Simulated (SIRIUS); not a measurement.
Set up this calculation in SIRIUS 7.12.0, as the native input.

- Task: single point
- Functional: PBE
- Potentials or basis: all-electron FP-LAPW
- Cutoff: 178 eV
- Basis: apw+lo standard
- k mesh: 9 × 9 × 9
- Occupations: fermi-dirac, width 0.01 eV
- Spin: no spin polarisation
- Muffin tin radii: Nb 2.44, W 2.54 bohr
- Basis cutoff (gk_cutoff): 3.62 1/bohr
- Cutoff of density and potential (pw_cutoff): 20 1/bohr
- lmax of the basis: 11
- lmax of density and potential: 8
- Valence relativity: iora
- Core states: Nb 1s2s2p3s3p3d, W 1s2s2p3s3p3d4s4p4d
- Local orbitals (radial functions): Nb 13, W 17
- Reference energy of the basis: 0.38 Ha
- Smallest sphere radius times basis cutoff: 8.83
- Start of the SCF: LDA density

Crystal: NbW.

```
Nb W
1.0
     0.00000    2.67934    2.67934
     2.67934    0.00000    2.67934
     2.67934    2.67934    0.00000
Nb W
1 1
Direct
  0.00000 0.00000 0.00000
  0.50000 0.50000 0.50000
```

The cell was built by a generator and needn't be a form met in nature.

One way to write it, as run:

sirius.json

```json
{
  "control": {
    "processing_unit": "cpu",
    "std_evp_solver_name": "lapack",
    "gen_evp_solver_name": "lapack",
    "verbosity": 2,
    "print_forces": true,
    "ortho_rf": true,
    "use_second_variation": true,
    "rmt_max": 3.0,
    "num_bands_to_print": 24,
    "save_wf": true
  },
  "parameters": {
    "electronic_structure_method": "full_potential_lapwlo",
    "xc_functionals": ["XC_GGA_X_PBE", "XC_GGA_C_PBE"],
    "core_relativity": "dirac",
    "valence_relativity": "iora",
    "num_fv_states": 32,
    "smearing": "fermi_dirac",
    "smearing_width": 0.0003674932,
    "pw_cutoff": 20,
    "gk_cutoff": 3.62,
    "lmax_apw": 11,
    "lmax_rho": 8,
    "lmax_pot": 8,
    "num_mag_dims": 0,
    "auto_rmt": 0,
    "ngridk": [9, 9, 9],
    "shiftk": [0, 0, 0],
    "num_dft_iter": 80,
    "energy_tol": 1e-07,
    "density_tol": 1e-05,
    "use_symmetry": true
  },
  "settings": {"tol_ne": 1e-10},
  "iterative_solver": {"type": "exact"},
  "mixer": {"type": "anderson", "beta": 0.5, "max_history": 8},
  "unit_cell": {
    "lattice_vectors": [[0.0, 5.0632187948, 5.0632187948], [5.0632187948, 0.0, 5.0632187948], [5.0632187948, 5.0632187948, 0.0]],
    "atom_types": ["Nb", "W"],
    "atom_files": {"Nb": "Nb.json", "W": "W.json"},
    "atoms": {"Nb": [[0.0, 0.0, 0.0]], "W": [[0.5, 0.5, 0.5]]}
  }
}
```

Nb.json

```json
{
  "name": "niobium",
  "symbol": "Nb",
  "number": 41,
  "mass": 92.90638,
  "rmin": 1e-06,
  "rmt": 2.44,
  "nrmt": 800,
  "rinf": 17.91,
  "core": "1s2s2p3s3p3d",
  "valence": [
    {"basis": [{"enu": 0.18, "dme": 0, "n": 0, "auto": 0}, {"enu": 0.18, "dme": 1, "n": 0, "auto": 0}]},
    {"l": 0, "n": 1, "basis": [{"enu": 0.28, "dme": 0, "n": 0, "auto": 0}]},
    {"l": 1, "n": 2, "basis": [{"enu": 0.28, "dme": 0, "n": 0, "auto": 0}]},
    {"l": 2, "n": 3, "basis": [{"enu": 0.28, "dme": 0, "n": 0, "auto": 0}]},
    {"l": 3, "n": 4, "basis": [{"enu": 0.28, "dme": 0, "n": 0, "auto": 0}]}
  ],
  "lo": [
    {"l": 0, "basis": [{"enu": 0.28, "dme": 0, "n": 0, "auto": 0}, {"enu": 0.28, "dme": 1, "n": 0, "auto": 0}]},
    {
      "l": 0,
      "basis": [{"enu": -1.7446, "dme": 0, "n": 4, "auto": 1}, {"enu": -1.7446, "dme": 1, "n": 4, "auto": 1}]
    },
    {
      "l": 0,
      "basis": [{"enu": -1.7446, "dme": 1, "n": 4, "auto": 1}, {"enu": 0.28, "dme": 0, "n": 0, "auto": 0}]
    },
    {"l": 0, "basis": [{"enu": 0.28, "dme": 0, "n": 0, "auto": 0}, {"enu": 2.9674, "dme": 0, "n": 0, "auto": 0}]},
    {"l": 1, "basis": [{"enu": 0.28, "dme": 0, "n": 0, "auto": 0}, {"enu": 0.28, "dme": 1, "n": 0, "auto": 0}]},
    {
      "l": 1,
      "basis": [{"enu": -0.8722, "dme": 0, "n": 4, "auto": 1}, {"enu": -0.8722, "dme": 1, "n": 4, "auto": 1}]
    },
    {
      "l": 1,
      "basis": [{"enu": -0.8722, "dme": 1, "n": 4, "auto": 1}, {"enu": 0.28, "dme": 0, "n": 0, "auto": 0}]
    },
    {"l": 1, "basis": [{"enu": 0.28, "dme": 0, "n": 0, "auto": 0}, {"enu": 3.3706, "dme": 0, "n": 0, "auto": 0}]},
    {"l": 2, "basis": [{"enu": 0.28, "dme": 0, "n": 0, "auto": 0}, {"enu": 0.28, "dme": 1, "n": 0, "auto": 0}]},
    {"l": 2, "basis": [{"enu": 0.28, "dme": 1, "n": 0, "auto": 0}, {"enu": 0.28, "dme": 2, "n": 0, "auto": 0}]},
    {"l": 2, "basis": [{"enu": 0.28, "dme": 0, "n": 0, "auto": 0}, {"enu": 2.9003, "dme": 0, "n": 0, "auto": 0}]},
    {"l": 3, "basis": [{"enu": 0.28, "dme": 0, "n": 0, "auto": 0}, {"enu": 0.28, "dme": 1, "n": 0, "auto": 0}]},
    {"l": 3, "basis": [{"enu": 0.28, "dme": 0, "n": 0, "auto": 0}, {"enu": 3.2026, "dme": 0, "n": 0, "auto": 0}]}
  ],
  "free_atom": [... radial grid and density of the free atom, the start of the SCF ...]
}
```

W.json

```json
{
  "name": "tungsten",
  "symbol": "W",
  "number": 74,
  "mass": 183.84,
  "rmin": 1e-06,
  "rmt": 2.54,
  "nrmt": 800,
  "rinf": 14.93,
  "core": "1s2s2p3s3p3d4s4p4d",
  "valence": [
    {"basis": [{"enu": 0.18, "dme": 0, "n": 0, "auto": 0}, {"enu": 0.18, "dme": 1, "n": 0, "auto": 0}]},
    {"l": 0, "n": 1, "basis": [{"enu": 0.28, "dme": 0, "n": 0, "auto": 0}]},
    {"l": 1, "n": 2, "basis": [{"enu": 0.28, "dme": 0, "n": 0, "auto": 0}]},
    {"l": 2, "n": 3, "basis": [{"enu": 0.28, "dme": 0, "n": 0, "auto": 0}]},
    {"l": 3, "n": 4, "basis": [{"enu": 0.28, "dme": 0, "n": 0, "auto": 0}]},
    {"l": 4, "n": 5, "basis": [{"enu": 0.28, "dme": 0, "n": 0, "auto": 0}]}
  ],
  "lo": [
    {"l": 0, "basis": [{"enu": 0.28, "dme": 0, "n": 0, "auto": 0}, {"enu": 0.28, "dme": 1, "n": 0, "auto": 0}]},
    {
      "l": 0,
      "basis": [{"enu": -2.4475, "dme": 0, "n": 5, "auto": 1}, {"enu": -2.4475, "dme": 1, "n": 5, "auto": 1}]
    },
    {
      "l": 0,
      "basis": [{"enu": -2.4475, "dme": 1, "n": 5, "auto": 1}, {"enu": 0.28, "dme": 0, "n": 0, "auto": 0}]
    },
    {"l": 0, "basis": [{"enu": 0.28, "dme": 0, "n": 0, "auto": 0}, {"enu": 2.76, "dme": 0, "n": 0, "auto": 0}]},
    {"l": 1, "basis": [{"enu": 0.28, "dme": 0, "n": 0, "auto": 0}, {"enu": 0.28, "dme": 1, "n": 0, "auto": 0}]},
    {
      "l": 1,
      "basis": [{"enu": -1.1374, "dme": 0, "n": 5, "auto": 1}, {"enu": -1.1374, "dme": 1, "n": 5, "auto": 1}]
    },
    {
      "l": 1,
      "basis": [{"enu": -1.1374, "dme": 1, "n": 5, "auto": 1}, {"enu": 0.28, "dme": 0, "n": 0, "auto": 0}]
    },
    {"l": 1, "basis": [{"enu": 0.28, "dme": 0, "n": 0, "auto": 0}, {"enu": 3.132, "dme": 0, "n": 0, "auto": 0}]},
    {"l": 2, "basis": [{"enu": 0.28, "dme": 0, "n": 0, "auto": 0}, {"enu": 0.28, "dme": 1, "n": 0, "auto": 0}]},
    {"l": 2, "basis": [{"enu": 0.28, "dme": 1, "n": 0, "auto": 0}, {"enu": 0.28, "dme": 2, "n": 0, "auto": 0}]},
    {"l": 2, "basis": [{"enu": 0.28, "dme": 0, "n": 0, "auto": 0}, {"enu": 2.698, "dme": 0, "n": 0, "auto": 0}]},
    {"l": 3, "basis": [{"enu": 0.28, "dme": 0, "n": 0, "auto": 0}, {"enu": 0.28, "dme": 1, "n": 0, "auto": 0}]},
    {
      "l": 3,
      "basis": [{"enu": -0.7862, "dme": 0, "n": 4, "auto": 1}, {"enu": -0.7862, "dme": 1, "n": 4, "auto": 1}]
    },
    {
      "l": 3,
      "basis": [{"enu": -0.7862, "dme": 1, "n": 4, "auto": 1}, {"enu": 0.28, "dme": 0, "n": 0, "auto": 0}]
    },
    {"l": 3, "basis": [{"enu": 0.28, "dme": 0, "n": 0, "auto": 0}, {"enu": 3.876, "dme": 0, "n": 0, "auto": 0}]},
    {"l": 4, "basis": [{"enu": 0.28, "dme": 0, "n": 0, "auto": 0}, {"enu": 0.28, "dme": 1, "n": 0, "auto": 0}]},
    {"l": 4, "basis": [{"enu": 0.28, "dme": 0, "n": 0, "auto": 0}, {"enu": 3.256, "dme": 0, "n": 0, "auto": 0}]}
  ],
  "free_atom": [... radial grid and density of the free atom, the start of the SCF ...]
}
```

sirius_start.json

```json
{
  "control": {
    "processing_unit": "cpu",
    "std_evp_solver_name": "lapack",
    "gen_evp_solver_name": "lapack",
    "verbosity": 1,
    "print_forces": false,
    "ortho_rf": true,
    "use_second_variation": true,
    "rmt_max": 3.0,
    "num_bands_to_print": 24,
    "save_wf": false
  },
  "parameters": {
    "electronic_structure_method": "full_potential_lapwlo",
    "xc_functionals": ["XC_LDA_X", "XC_LDA_C_PW"],
    "core_relativity": "dirac",
    "valence_relativity": "iora",
    "num_fv_states": 32,
    "smearing": "fermi_dirac",
    "smearing_width": 0.0055123983,
    "pw_cutoff": 20,
    "gk_cutoff": 2.9,
    "lmax_apw": 11,
    "lmax_rho": 8,
    "lmax_pot": 8,
    "num_mag_dims": 0,
    "auto_rmt": 0,
    "ngridk": [4, 4, 4],
    "shiftk": [0, 0, 0],
    "num_dft_iter": 30,
    "energy_tol": 0.01,
    "density_tol": 0.05,
    "use_symmetry": true
  },
  "settings": {"tol_ne": 1e-10},
  "iterative_solver": {"type": "exact"},
  "mixer": {"type": "anderson", "beta": 0.5, "max_history": 8},
  "unit_cell": {
    "lattice_vectors": [[0.0, 5.0632187948, 5.0632187948], [5.0632187948, 0.0, 5.0632187948], [5.0632187948, 5.0632187948, 0.0]],
    "atom_types": ["Nb", "W"],
    "atom_files": {"Nb": "Nb.json", "W": "W.json"},
    "atoms": {"Nb": [[0.0, 0.0, 0.0]], "W": [[0.5, 0.5, 0.5]]}
  }
}
```

Potentials or basis: all-electron FP-LAPW, apw+lo standard.

Run with:

```bash
$ OMP_NUM_THREADS=1 sirius.scf --input=sirius_start.json --output=start.json
$ OMP_NUM_THREADS=1 sirius.scf --input=sirius.json --output=output.json --task=1
```

Results of the run:

* Band gap on the k mesh: none (metal or under the smearing width)
* All electrons inside the program's atomic spheres: Nb 38.94; W 72.17 (radii Nb 2.44, W 2.54 bohr)

It took 99 s on 1 thread of Arm Neoverse V1, with other jobs on the host, peak memory 0.49 GiB.
